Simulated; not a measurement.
**ThCr2Si2-type ThPt₂Si₂**

Method: PBE, scalar-relativistic; no spin polarisation; PAW, 420 eV, Γ-centred 10×10×10 mesh, 0.05 eV Gaussian smearing; PAW files: the program's generated set soft_2.

```
Th Pt Si
1.0
    -2.13459    2.13459    4.98002
     2.13459   -2.13459    4.98002
     2.13459    2.13459   -4.98002
Th Pt Si
1 2 2
Direct
  0.00000 0.00000 0.00000
  0.75000 0.25000 0.50000
  0.25000 0.75000 0.50000
  0.38053 0.38053 0.00000
  0.61947 0.61947 0.00000
```

The start was a prototype's sites filled with these elements; the Crystallography Open Database holds the compound in this structure.

The cell has space group I4/mmm (read at 0.01 Å). In it the stress is 0.00, 0.00, 0.04, 0.00, 0.00, 0.00 GPa and the largest force component 0.002 eV/Å. Each change below starts from this cell, without further relaxation. Stress is in GPa, positive in compression, in the order xx, yy, zz, yz, xz, xy; energies are counted from the cell above and are free energies with the smearing's entropy, which match forces and stress in a metal.

One atom was moved along a Cartesian axis, and these forces appeared. Which atom, and about how far?
```tsv
atom	Fx (eV/Å)	Fy	Fz
Th1	0.273	0.000	0.026
Pt2	-0.076	0.000	0.021
Pt3	0.638	0.000	-0.124
Si4	-0.935	0.000	0.098
Si5	0.100	0.000	-0.021
```

Atom 4 (Si) is moved by 0.12 Å along x; the energy changes by 55.4 meV per cell.

What happens when atom 1 (Th) is moved by 0.12 Å along x?

The energy changes by 41.6 meV per cell, and the force on it along the shift is -0.698 eV/Å (−F/u = 5.82 eV/Å²). Stress: 0.30, 0.35, 0.33, 0.00, 0.00, 0.00.
```tsv
atom	Fx (eV/Å)	Fy	Fz
Th1	-0.698	0.000	0.000
Pt2	0.073	0.000	-0.016
Pt3	0.073	0.000	0.016
Si4	0.276	0.000	-0.028
Si5	0.276	0.000	0.028
```
In a harmonic crystal the energy would rise by −½F·u = ½ × 5.82 × 0.12² eV = 41.9 meV, which matches.

A single strain component, atoms carried along, gave the stress 0.07, 0.27, 0.22, -2.72, 0.00, 0.00. Which component, and about how large?

An engineering strain of 3 % in yz; the energy changes by 23.1 meV per cell.

What stress follows from an engineering strain of 3 % in yy, atoms carried along?

-2.82, -6.85, -3.55, 0.00, 0.00, 0.00 GPa; the energy changes by 60.5 meV per cell.
| atom | Fx (eV/Å) | Fy | Fz |
| --- | --- | --- | --- |
| Th1 | 0.000 | 0.000 | 0.000 |
| Pt2 | 0.000 | 0.000 | 0.012 |
| Pt3 | 0.000 | 0.000 | -0.012 |
| Si4 | 0.000 | 0.000 | -0.263 |
| Si5 | 0.000 | 0.000 | 0.263 |
The change of the stress over the strain gives a clamped-atom stiffness of about 229 GPa for this component, a secant value that lies under the elastic constant in tension and over it in compression, by several per cent for each per cent of strain.
In a harmonic crystal the energy would rise by V(½Cε² − σ₀ε), with σ₀ the stress of the unstrained cell, = 58.2 meV, close to the run's value; the rest has the sign of the anharmonic part, which a secant stiffness overstates.

All atoms and the cell are disturbed at random:
```
CELL_PARAMETERS angstrom
-2.12646 2.14411 5.02854
2.17002 -2.16159 5.05471
2.11703 2.15217 -5.03603
ATOMIC_POSITIONS crystal
Th 0.99849 0.99561 0.99054
Pt 0.74684 0.25535 0.50911
Pt 0.24754 0.74555 0.49262
Si 0.38004 0.38259 0.99860
Si 0.62709 0.62089 0.00913
```
Give the energy change, the stress and the forces.

52.5 meV per cell; stress -3.12, -3.50, -4.14, 0.52, -1.20, 0.15 GPa.
```
atom  Fx (eV/Å)      Fy      Fz
 Th1      0.164   0.126  -0.167
 Pt2     -0.266  -0.098   0.170
 Pt3      0.167   0.229   0.150
 Si4     -0.191   0.067  -0.241
 Si5      0.125  -0.325   0.087
```

All atoms and the cell are disturbed at random:
```
CELL_PARAMETERS angstrom
-2.16670 2.12633 5.06221
2.08541 -2.13366 5.03050
2.15687 2.12383 -5.06535
ATOMIC_POSITIONS crystal
Th 0.98415 0.06195 0.05528
Pt 0.78024 0.23125 0.50124
Pt 0.30877 0.74836 0.55625
Si 0.36209 0.30754 0.93916
Si 0.56475 0.65091 0.94806
```
Give the energy change, the stress and the forces.

2813.7 meV per cell; stress 14.64, 28.09, 16.59, -10.16, 4.91, 1.04 GPa.
```tsv
atom	Fx (eV/Å)	Fy	Fz
Th1	-1.935	0.005	1.040
Pt2	1.855	-0.679	-0.619
Pt3	-2.909	-7.217	3.279
Si4	3.517	0.348	2.301
Si5	-0.528	7.543	-6.000
```

Spin–orbit coupling, which matters for such heavy elements, is left out.

The forces point to a directional Pt–Si framework with thorium held more softly between its layers. When Si4 moves along x, Pt3 takes up 0.638 eV/Å but Pt2 only -0.076 eV/Å. The bonds from Si4 to Pt3 lie in the xz plane and are stretched or compressed, while those to Pt2 lie in the yz plane and are mainly bent. The small force on Si5 doesn't imply a weak Si–Si bond, because that bond runs along z and the shift is perpendicular to it. The same displacement of Th costs less energy, 41.6 against 55.4 meV, which suggests a less directional, partly ionic environment.

Stretching along y drives both silicon atoms towards their neighbouring Pt planes, which would shorten the strained Pt–Si bonds at the expense of the Si–Si bond. Internal relaxation should therefore lower the yy stiffness. The restoring forces support local stability against the shifts tried, but don't rank this structure against the CaBe2Ge2-type arrangement common among related platinum silicides.

Timing: 7 timed runs behind this (PBE single point; inputs of 5 atoms) took 8 to 45 s of wall time each (median 34 s), on 4 threads of Arm Neoverse V1. Launch command: `dft run input.yaml --threads 4 --pin off --max-ram 8192MiB --backend cpu --events-out ev --progress --plain --runs-dir out`. The hosts were shared, so the times are rough. The program was a development build.
